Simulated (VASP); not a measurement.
# Ti2Se3 (P-6m2) in VASP: further runs

Runs on Ti2Se3. Level: PBE. Tasks: relaxation of cell and atoms.

Everything below comes from runs of VASP 6.6.1. Logs are shortened: lines on timing, memory, paths and dates and some standing lists are left out, and cuts for length are marked.

## 1. The structure

The structure is hexagonal, space group P-6m2 (No. 187). Conventional cell: a = 4.463 Å, b = 4.463 Å, c = 7.714 Å, α = 90.00°, β = 90.00°, γ = 120.00°. Around Ti (site symmetry 3m) lie 4 Se at 2.34 to 2.58 Å. Se (site symmetry -6m2) is surrounded by 2 Ti at 2.34 Å. Se (site symmetry 3m) is surrounded by 3 Ti at 2.58 Å and 1 Se at 2.95 Å.

The cell was built by a generator and needn't be a form met in nature.

## 2. Relaxation of cell and atoms, PBE

Contents of INCAR:

```
ALGO = Fast
EDIFF = 1E-4
EDIFFG = -0.08
ENCUT = 520
GGA = PE
IBRION = 2
ISIF = 3
ISMEAR = 0
LASPH = True
LCHARG = False
LREAL = False
LWAVE = False
NELM = 60
NSW = 24
PREC = Normal
SIGMA = 0.15
```

Contents of KPOINTS:

```
k-points
0
Gamma
  4 4 2
```

Contents of POSCAR:

```
Ti2Se3
1.0
    4.4632399800      0.0000000000      0.0000000000
   -2.2316199900      3.8652792100      0.0000000000
    0.0000000000      0.0000000000      7.7140649200
Ti Se
2 3
Direct
    0.6666666700      0.3333333300      0.6969285100
    0.6666666700      0.3333333300      0.3030714900
    0.6666666700      0.3333333300      0.0000000000
    0.0000000000      0.0000000000      0.6914602300
    0.0000000000      0.0000000000      0.3085397700
```

Potentials or basis: VASP PAW PBE potentials, release 64 (Ti_sv, Se).

On the command line:

```console
> cat potpaw_PBE.64/Ti_sv/POTCAR potpaw_PBE.64/Se/POTCAR > POTCAR
> mpirun -np 1 vasp_std > vasp.out
```

OUTCAR:

```text
EDIFF = 1E-4
   EDIFFG = -0.08
   ENCUT = 520
   GGA = PE
   IBRION = 2
   ISIF = 3
   ISMEAR = 0
   LASPH = True
   LREAL = False
   NELM = 60
   NSW = 24
   PREC = Normal

 ion  position               nearest neighbor table
   1  0.667  0.333  0.697-   3 2.34   4 2.58   4 2.58   4 2.58
   2  0.667  0.333  0.303-   3 2.34   5 2.58   5 2.58   5 2.58
   3  0.667  0.333  0.000-   1 2.34   2 2.34
   4  0.000  0.000  0.691-   1 2.58   1 2.58   1 2.58
   5  0.000  0.000  0.309-   2 2.58   2 2.58   2 2.58

  LATTYP: Found a hexagonal cell.
 ALAT       =     4.4632399800
 C/A-ratio  =     1.7283553998

  Lattice vectors:

 A1 = (   4.4632399800,   0.0000000000,   0.0000000000)
 A2 = (  -2.2316199900,   3.8652792100,   0.0000000000)
 A3 = (   0.0000000000,   0.0000000000,   7.7140649200)

Analysis of symmetry for initial positions (statically):
=====================================================================
 Subroutine PRICEL returns:
 Original cell was already a primitive cell.

 Routine SETGRP: Setting up the symmetry group for a
 hexagonal supercell.

 Subroutine GETGRP returns: Found 12 space group operations
 (whereof 12 operations were pure point group operations)
 out of a pool of 24 trial point group operations.

The static configuration has the point symmetry D_3h.

Analysis of symmetry for dynamics (positions and initial velocities):
=====================================================================
 Subroutine PRICEL returns:
 Original cell was already a primitive cell.

 Routine SETGRP: Setting up the symmetry group for a
 hexagonal supercell.

 Subroutine GETGRP returns: Found 12 space group operations
 (whereof 12 operations were pure point group operations)
 out of a pool of 24 trial point group operations.

The dynamic configuration has the point symmetry D_3h.

 Subroutine INISYM returns: Found 12 space group operations
 (whereof 12 operations are pure point group operations),
 and found     1 'primitive' translations

----------------------------------------------------------------------------------------

                                     Primitive cell

  volume of cell :     133.0805

  direct lattice vectors                    reciprocal lattice vectors
     4.463239980  0.000000000  0.000000000     0.224052483  0.129356761  0.000000000
    -2.231619990  3.865279210  0.000000000     0.000000000  0.258713523  0.000000000
[... 79 lines left out ...]
   NFREE  =      1    steps in history (QN), initial steepest desc. (CG)
   ISIF   =      3    stress and relaxation
   ISYM   =      2    0-nonsym 1-usesym 2-fastsym
   POTIM  = 0.5000    time-step for ionic-motion
   TEBEG  =    0.0;   TEEND  =   0.0 temperature during run
   PSTRESS=    0.0 pullay stress
   NELECT =      42.0000    total number of electrons
   NUPDOWN=      -1.0000    fix difference up-down
   EMIN   =  10.00;   EMAX   =-10.00  energy-range for DOS
   EFERMI =   0.00;   METHOD = LEGACY
   ISMEAR =     0;   SIGMA  =   0.15  broadening in eV -4-tet -1-fermi 0-gaus
   EFERMI_NEDOS =   21; number of points for ismear=-14 and -15
   IALGO  =     68    algorithm
   IMIX   =      4    mixing-type and parameters
     AMIX     =   0.40;   BMIX     =  1.00
     AMIX_MAG =   1.60;   BMIX_MAG =  1.00
  volume/ion in A,a.u.               =      26.62       179.61
  Fermi-wavevector in a.u.,A,eV,Ry     =   1.114602  2.106292 16.903028  1.242337
  Thomas-Fermi vector in A             =   2.251199
   LORBIT       =      0    0 simple, 1 ext, 2 COOP (PROOUT), +10 PAW based schemes
   GGA     = PE    functional components
   LHFCALC =     F    Hartree Fock is set to
   AEXX    =    0.0000 exact exchange contribution
   IVDW    =     0    specifies the selected vdW correction
   LEPSILON=     F    determine dielectric tensor
   LRPA    =     F    only Hartree local field effects (RPA)
 conjugate gradient relaxation of ions
 non-spin polarized calculation
 RMM-DIIS sequential band-by-band and
 Gauss-broadening in eV      SIGMA  =   0.15
  energy-cutoff  :      520.00
  volume of cell :      133.08
 maximum number of plane-waves:      3608
   NGX = 17   NGY = 17   NGZ = 29

--------------------------------------- Ionic step        1  -------------------------------------------

 number of electron      42.0000000 magnetization

 Free energy of the ion-electron system (eV)
  ---------------------------------------------------
  ext. energy  EPLUGINS =         0.00000000
  ---------------------------------------------------
  free energy    TOTEN  =       -28.29345504 eV

  energy without entropy =      -28.18553391  energy(sigma->0) =      -28.23949448

------------------------ aborting loop because EDIFF is reached ----------------------------------------

  FORCE on cell =-STRESS in cart. coord.  units (eV):
  Direction    XX          YY          ZZ          XY          YZ          ZX
  --------------------------------------------------------------------------------------
  -------------------------------------------------------------------------------------
  Total       -3.7999834     -3.7999834      4.5069245      0.0000000     -0.0000000      0.0000000
  in kB      -45.7486074    -45.7486075     54.2595845      0.0000000     -0.0000000      0.0000000
  external PRESSURE =     -12.4125435 kB  Pullay stress =       0.0000000 kB
[... 98 lines left out ...]
  FREE ENERGIE OF THE ION-ELECTRON SYSTEM (eV)
  ---------------------------------------------------
  free  energy   TOTEN  =       -28.5217275600 eV

  energy  without entropy=      -28.4040167490  energy(sigma->0) =      -28.46287215

[... ionic steps 4 to 21 ...]

--------------------------------------- Ionic step       22  -------------------------------------------

 number of electron      42.0000107 magnetization

------------------------ aborting loop because EDIFF is reached ----------------------------------------
[... 73 lines left out ...]
--------------------------------------- Ionic step       24  -------------------------------------------

 number of electron      42.0000071 magnetization

 Free energy of the ion-electron system (eV)
  ---------------------------------------------------
  ext. energy  EPLUGINS =         0.00000000
  ---------------------------------------------------
  free energy    TOTEN  =       -30.07781562 eV

  energy without entropy =      -30.01093418  energy(sigma->0) =      -30.04437490

 E-fermi :   2.7068     XC(G=0):  -8.1631

 val. band max:        2.6317702428   @ k =   0.2500   0.0000   0.0000
 cond. band min:       2.7280414100   @ k =   0.2500   0.2500   0.0000
 fundamental gap:      0.0962711672
 Fermi energy:         2.7067977224

 k-point     1 :       0.0000    0.0000    0.0000
  band No.  band energies     occupation
      1     -55.0203      2.00000
      2     -55.0200      2.00000
      3     -31.3460      2.00000
      4     -31.3439      2.00000
      5     -31.2702      2.00000
      6     -31.2702      2.00000
[... 245 lines left out ...]
  FREE ENERGIE OF THE ION-ELECTRON SYSTEM (eV)
  ---------------------------------------------------
  free  energy   TOTEN  =       -30.0778156187 eV

  energy  without entropy=      -30.0109341779  energy(sigma->0) =      -30.04437490

 reached required accuracy - stopping structural energy minimisation
```

OSZICAR:

```text
N       E                     dE             d eps       ncg     rms          rms(c)
DAV:   1     0.458342563044E+03    0.45834E+03   -0.20681E+04   400   0.166E+03
DAV:   2     0.339128211361E+02   -0.42443E+03   -0.41909E+03   425   0.464E+02
DAV:   3    -0.276792182864E+02   -0.61592E+02   -0.60793E+02   691   0.148E+02
[... 392 lines left out ...]
RMM:   4    -0.300772024336E+02   -0.34456E-03   -0.75216E-03   604   0.524E-01    0.523E-02
RMM:   5    -0.300774446308E+02   -0.24220E-03   -0.31427E-03   536   0.337E-01    0.263E-02
RMM:   6    -0.300776481228E+02   -0.20349E-03   -0.21632E-03   468   0.238E-01    0.183E-02
RMM:   7    -0.300777427466E+02   -0.94624E-04   -0.10803E-03   400   0.184E-01    0.842E-03
RMM:   8    -0.300778156187E+02   -0.72872E-04   -0.84179E-04   409   0.154E-01
  24 F= -.30077816E+02 E0= -.30044375E+02  d E =-.796967E-02
```

CONTCAR:

```text
Ti2Se3
   1.00000000000000
     3.8770828862218236   -0.0000000000000000   -0.0000000000000000
    -1.9385414431109118    3.3576522745793351   -0.0000000000000000
     0.0000000000000000   -0.0000000000000000   11.6043510360612601
  Ti              Se
     2     3
Direct
     0.6666666699999979    0.3333333300000021    0.7970965513070110
     0.6666666699999979    0.3333333300000021    0.2029034486929891
     0.6666666699999979    0.3333333300000021    0.0000000000000000
     0.0000000000000000    0.0000000000000000    0.7036201625944688
     0.0000000000000000    1.0000000000000000    0.2963798374055315

  0.00000000E+00  0.00000000E+00  0.00000000E+00
  0.00000000E+00  0.00000000E+00  0.00000000E+00
  0.00000000E+00  0.00000000E+00  0.00000000E+00
  0.00000000E+00  0.00000000E+00  0.00000000E+00
  0.00000000E+00  0.00000000E+00  0.00000000E+00
```

Run time: 4.9 min. Hardware: 1 thread of Intel Xeon 6975P-C (Granite Rapids), shared host; peak memory 0.21 GiB.

Results:

* Free energy: -30.0778 eV
* Relaxed volume: 30.21 Å³/atom
* Relaxed cell: a = 3.877 Å, b = 3.877 Å, c = 11.604 Å, α = 90.00°, β = 90.00°, γ = 120.00°
* Space group after relaxing (to 0.05 Å): P-6m2 (No. 187)
* Energy gained by relaxing: 356.9 meV/atom
* Ionic steps: 24
* Pressure after relaxing: -0.1 GPa
* Largest force after relaxing: 0.074 eV/Å
* Band gap on the k mesh: none (metal or under the smearing width)

Forces on the atoms (eV/Å):
```
Ti   0.000  0.000 -0.028
Ti   0.000  0.000  0.028
Se   0.000  0.000  0.000
Se   0.000  0.000 -0.074
Se   0.000  0.000  0.074
```

Stress tensor (GPa, compression positive):
```
 0.04  0.00  0.00
 0.00  0.04  0.00
 0.00  0.00 -0.32
```

Step by step:
```tsv
step	energy change (eV)	largest force (eV/Å)	pressure (GPa)	volume (Å³)
1	0.0000	0.1964	-1.24	133.08
2	-0.2277	1.0858	0.22	128.87
3	-0.2283	1.0084	0.31	129.00
4	-0.3316	1.0442	1.02	129.07
5	-0.6126	0.7963	3.52	129.08
6	-0.7005	1.0351	10.16	128.29
7	-0.7531	0.7884	8.08	128.64
8	-0.7728	0.7929	8.03	129.02
9	-0.8297	0.8272	7.70	130.17
10	-0.9365	0.8746	7.31	132.46
11	-1.1209	0.8999	6.31	136.98
12	-1.2790	2.1374	4.64	145.84
13	-1.5301	1.5467	1.90	151.98
14	-1.5929	1.1529	-2.33	163.60
15	-1.6316	1.2275	-1.02	159.29
16	-1.6317	1.2600	-1.12	159.85
17	-1.6992	0.7490	-1.04	158.27
18	-1.7549	0.1011	-0.55	155.69
19	-1.7584	0.1916	-0.36	154.93
20	-1.7616	0.1907	-0.31	154.49
21	-1.7692	0.2030	-0.03	153.18
22	-1.7764	0.2180	0.47	150.58
23	-1.7811	0.1718	0.34	150.75
24	-1.7844	0.0739	-0.08	151.06
```

Final structure:
```
Ti Se
1.0
     3.87708    0.00000    0.00000
    -1.93854    3.35765    0.00000
     0.00000    0.00000   11.60435
Ti Se
2 3
Direct
  0.66667 0.33333 0.79710
  0.66667 0.33333 0.20290
  0.66667 0.33333 0.00000
  0.00000 0.00000 0.70362
  0.00000 0.00000 0.29638
```

Levels at points of the mesh, in eV from the Fermi level:
```csv
k point,band 17,band 18,band 19,band 20,band 21,band 22,band 23,band 24,band 25
"(0.00, 0.00, 0.00)",-3.13,-3.13,-1.17,-1.17,0.21,0.21,1.01,1.01,1.31
"(0.50, 0.00, 0.00)",-3.11,-2.84,-2.74,-1.54,-0.17,0.35,0.73,0.83,0.91
"(0.00, 0.00, 0.50)",-3.14,-3.14,-1.17,-1.17,0.21,0.21,1.02,1.02,1.77
"(0.50, 0.00, 0.50)",-3.12,-3.02,-2.57,-1.54,-0.18,0.45,0.59,0.73,0.91
```

Caveat: the k mesh is coarse (spacing up to 0.41 Å⁻¹), so the values aren't converged; this functional lacks dispersion, which binds the layers, so the pressure and a relaxed spacing across them are unreliable; the relaxation stopped at a loose force limit of 0.08 eV/Å, so its end isn't a converged minimum.

## 3. Relaxation of cell and atoms, PBE

This run uses another cell than the first one, of 21.62 Å³/atom, 0.812 times its volume.

INCAR is that of step 2.

Contents of KPOINTS:

```
k-points
0
Gamma
  5 5 2
```

Contents of POSCAR:

```
Ti2Se3
1.0
    3.6000000000      0.0000000000      0.0000000000
   -1.8000000000      3.1176914500      0.0000000000
    0.0000000000      0.0000000000      9.6300000000
Ti Se
2 3
Direct
    0.3333333300      0.6666666700      0.1700000000
    0.6666666700      0.3333333300      0.8300000000
    0.6666666700      0.3333333300      0.3300000000
    0.3333333300      0.6666666700      0.6700000000
    0.0000000000      0.0000000000      0.0000000000
```

Potentials or basis: VASP PAW PBE potentials, release 64 (Ti_sv, Se).

On the command line:

```console
> cat potpaw_PBE.64/Ti_sv/POTCAR potpaw_PBE.64/Se/POTCAR > POTCAR
> mpirun -np 1 vasp_std > vasp.out
```

Run time: 89 s. Hardware: 1 thread of Intel Xeon 6975P-C (Granite Rapids), shared host; peak memory 0.17 GiB.

Results (log left out):

| Property | Result |
| --- | --- |
| Free energy | -31.4542 eV |
| Relaxed volume | 21.52 Å³/atom |
| Relaxed cell | a = 3.647 Å, b = 3.647 Å, c = 9.341 Å, α = 90.00°, β = 90.00°, γ = 120.00° |
| Space group after relaxing (to 0.05 Å) | P-3m1 (No. 164) |
| Energy gained by relaxing | 9.3 meV/atom |
| Ionic steps | 11 |
| Pressure after relaxing | -0.1 GPa |
| Largest force after relaxing | 0.055 eV/Å |
| Band gap on the k mesh | none (metal or under the smearing width) |

Forces in eV/Å, atoms in the order of the input:
```
Ti   0.000  0.000 -0.055
Ti   0.000  0.000  0.055
Se   0.000  0.000 -0.036
Se   0.000  0.000  0.036
Se   0.000  0.000  0.000
```

Stress tensor (GPa, compression positive):
```
-0.29  0.00  0.00
 0.00 -0.29  0.00
 0.00  0.00  0.21
```

The path:
```csv
step,energy change (eV),largest force (eV/Å),pressure (GPa),volume (Å³)
1,0.0000,0.5547,-4.41,108.08
2,0.1458,0.8346,7.48,99.02
3,-0.0209,0.2131,1.09,105.43
4,-0.0207,0.2459,0.69,105.65
5,-0.0207,0.2606,0.48,105.71
6,-0.0337,0.1090,0.46,106.18
7,-0.0376,0.2003,0.50,106.55
8,-0.0408,0.1216,-0.27,107.69
9,-0.0408,0.1196,-0.36,107.81
10,-0.0439,0.0843,-0.31,107.74
11,-0.0463,0.0553,-0.13,107.62
```

Final structure:
```yaml
crystal:
  lattice:
    - [3.64744, 0.00000, 0.00000]
    - [-1.82372, 3.15878, 0.00000]
    - [0.00000, 0.00000, 9.34112]
  atoms:
    - { symbol: Ti, position: [0.33333, 0.66667, 0.16819] }
    - { symbol: Ti, position: [0.66667, 0.33333, 0.83181] }
    - { symbol: Se, position: [0.66667, 0.33333, 0.32466] }
    - { symbol: Se, position: [0.33333, 0.66667, 0.67534] }
    - { symbol: Se, position: [0.00000, 0.00000, 0.00000] }
```

Levels at points of the mesh, in eV from the Fermi level:
```tsv
k point	band 18	band 19	band 20	band 21	band 22	band 23	band 24	band 25
(0.00, 0.00, 0.00)	-1.11	-0.80	-0.80	-0.34	-0.34	-0.12	0.28	0.28
(0.00, 0.00, 0.50)	-2.18	-0.87	-0.87	-0.33	-0.33	0.24	0.27	0.30
```

Caveat: the k mesh is coarse (spacing up to 0.40 Å⁻¹), so the values aren't converged; this functional lacks dispersion, which binds the layers, so the pressure and a relaxed spacing across them are unreliable; the relaxation stopped at a loose force limit of 0.08 eV/Å, so its end isn't a converged minimum.
